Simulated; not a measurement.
The calculation used DFT PBE, scalar-relativistic, plane waves, PAW. Several structures of ScAs₄ were relaxed, and the powder pattern of one of them was computed from 10° to 70° in 2θ (λ = 1.5406 Å; lines under 1 % are left out).

Cu Kα1 powder pattern (kinematic, no thermal factors).
| 2θ (°) | relative intensity |
| --- | --- |
| 14.68 | 39 |
| 20.82 | 26 |
| 29.46 | 42 |
| 29.61 | 29 |
| 33.20 | 27 |
| 36.35 | 38 |
| 42.26 | 100 |
| 42.36 | 13 |
| 45.07 | 40 |
| 47.56 | 9 |
| 47.66 | 4 |
| 52.44 | 1 |
| 54.85 | 9 |
| 56.78 | 11 |
| 58.99 | 2 |
| 61.14 | 2 |
| 61.38 | 17 |
| 65.33 | 6 |
| 65.56 | 17 |
| 65.64 | 12 |
| 67.38 | 6 |

**Question.** Which structure gives it?
A. Space group I4/mmm (No. 139), tetragonal, a = 8.527 Å, c = 3.240 Å. Sc is surrounded by 4 As at 2.71 Å and 2 Sc at 3.24 Å; As has 1 Sc at 2.71 Å, 4 As at 2.74 Å and 3 As at 3.12–3.24 Å.
B. Space group Cmmm (No. 65), orthorhombic, a = 5.221 Å, b = 5.364 Å, c = 7.724 Å. Sc is surrounded by 8 As at 2.91–2.97 Å; As on a site of symmetry mm2 is surrounded by 1 As at 2.57 Å, 2 As at 2.85 Å and 4 Sc at 2.91–2.97 Å; As on a site of symmetry m2m has 1 As at 2.43 Å, 2 As at 2.62 Å and 3 As at 2.85–2.93 Å.
C. Space group I4/m (No. 87), tetragonal, a = 7.411 Å, c = 3.649 Å. Sc has 12 As at 3.01–3.08 Å and 2 Sc at 3.65 Å; around As lie 2 As at 2.52 Å and 3 Sc at 3.01–3.08 Å.

**Answer.** A. Its strongest line, at 2θ = 42.26°, has d = λ/(2 sin θ) = 2.137 Å and is the (3 0 1) reflection of the conventional I4/mmm cell with a = 8.527 Å, c = 3.240 Å. The others have their strongest lines at 35.4° (B); 36.6° (C).

The cells needn't be stable.
